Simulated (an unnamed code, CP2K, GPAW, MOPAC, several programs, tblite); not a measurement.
Many methods on one cell: Be3CdO4 (ordering on zincblende)

Be3CdO4 as one 8-atom ordering (P-43m) on the zincblende lattice, relaxed with r2SCAN in the unnamed code, was computed with several methods. Space group P-43m (No. 215), cubic; a = 4.155 Å in the conventional setting, 8.97 Å³ an atom. Be has 4 O at 1.73 Å; O has 3 Be at 1.73 Å and 1 Cd at 2.06 Å; Cd has 4 O at 2.06 Å. Values at 0 K without nuclear motion; spin polarisation is off, and the phase may be a hypothetical one.

```cif
data_structure
_symmetry_space_group_name_H-M 'P 1'
_symmetry_Int_Tables_number 1
_cell_length_a 4.1554
_cell_length_b 4.1554
_cell_length_c 4.1554
_cell_angle_alpha 90.000
_cell_angle_beta 90.000
_cell_angle_gamma 90.000
_cell_volume 71.75
loop_
_atom_site_label
_atom_site_type_symbol
_atom_site_fract_x
_atom_site_fract_y
_atom_site_fract_z
_atom_site_occupancy
Be1 Be 0.50000 0.00000 0.00000 1
O1 O 0.78571 0.21429 0.21429 1
Be2 Be 0.00000 0.50000 0.00000 1
O2 O 0.21429 0.78571 0.21429 1
Be3 Be 0.00000 0.00000 0.50000 1
O3 O 0.21429 0.21429 0.78571 1
Cd1 Cd 0.50000 0.50000 0.50000 1
O4 O 0.78571 0.78571 0.78571 1
```

Gaps and times are for a single point on this cell; volume and bulk modulus come from each method's own relaxation or energy curve at fixed shape, which is too stiff where a cell has free coordinates or axes. Times are rough, from shared hosts (Arm Neoverse V2), and each method has its own mesh and cell size. A double dagger marks a value from a curve with shape and coordinates held. PM6 (MOPAC), PM7 (MOPAC), GFN1-xTB (tblite), GFN2-xTB (tblite) treat a cluster of cells at its zone centre, which samples few k points: where these miss a band edge, the gap comes out too large for that reason alone. Gaps from k meshes are read at a limited set of points (mesh, symmetry points, PBE's band edges), so each method's own least gap may be somewhat smaller. xTB and the PM methods were fitted mostly to molecules, and can miss a solid's gap by electronvolts. Minimal bases can be far off for gaps. GLLB-SC's gap includes the derivative discontinuity. d marks a direct gap, i an indirect one (no mark: not told apart), a dash a value that wasn't computed or didn't pass its checks.

```json
{"method": "light PBE (260 eV, its own mesh)", "kind": "light plane-wave", "gap (eV)": "2.87 i", "own volume (Å³/atom)": "–", "bulk modulus (GPa)": "–", "atoms computed": "8", "processor time": "0.94 s"}
{"method": "PM7 (MOPAC)", "kind": "semi-empirical", "gap (eV)": "5.60", "own volume (Å³/atom)": "–", "bulk modulus (GPa)": "–", "atoms computed": "64", "processor time": "–"}
{"method": "GFN1-xTB (tblite)", "kind": "tight binding", "gap (eV)": "1.07", "own volume (Å³/atom)": "8.90‡", "bulk modulus (GPa)": "124‡", "atoms computed": "64", "processor time": "–"}
{"method": "PM6 (MOPAC)", "kind": "semi-empirical", "gap (eV)": "2.96", "own volume (Å³/atom)": "–", "bulk modulus (GPa)": "–", "atoms computed": "64", "processor time": "–"}
{"method": "PBE", "kind": "semilocal", "gap (eV)": "2.92 i", "own volume (Å³/atom)": "9.19", "bulk modulus (GPa)": "168‡", "atoms computed": "8", "processor time": "4.7 s"}
{"method": "GFN2-xTB (tblite)", "kind": "tight binding", "gap (eV)": "1.68", "own volume (Å³/atom)": "–", "bulk modulus (GPa)": "–", "atoms computed": "64", "processor time": "–"}
{"method": "r2SCAN", "kind": "semilocal", "gap (eV)": "3.47 i", "own volume (Å³/atom)": "8.97", "bulk modulus (GPa)": "184‡", "atoms computed": "8", "processor time": "10 s"}
{"method": "PBE/SZV (CP2K)", "kind": "small basis", "gap (eV)": "1.79 i", "own volume (Å³/atom)": "–", "bulk modulus (GPa)": "–", "atoms computed": "8", "processor time": "–"}
{"method": "GLLB-SC (GPAW)", "kind": "model potential", "gap (eV)": "4.95", "own volume (Å³/atom)": "–", "bulk modulus (GPa)": "–", "atoms computed": "8", "processor time": "–"}
{"method": "PBE/DZVP (CP2K)", "kind": "small basis", "gap (eV)": "2.90 i", "own volume (Å³/atom)": "9.34‡", "bulk modulus (GPa)": "163‡", "atoms computed": "8", "processor time": "–"}
```

Against r2SCAN (3.47 eV) the nearest gap at the points sampled is that of PM6 (MOPAC) (-0.51 eV) and the farthest that of GFN1-xTB (tblite) (-2.40 eV). r2SCAN is only a yardstick of convenience: semilocal gaps usually lie below measured ones, which GLLB-SC and hybrids aim to mend.

Volumes against r2SCAN's: PBE +2.4 %.

Spin-orbit coupling is left out.
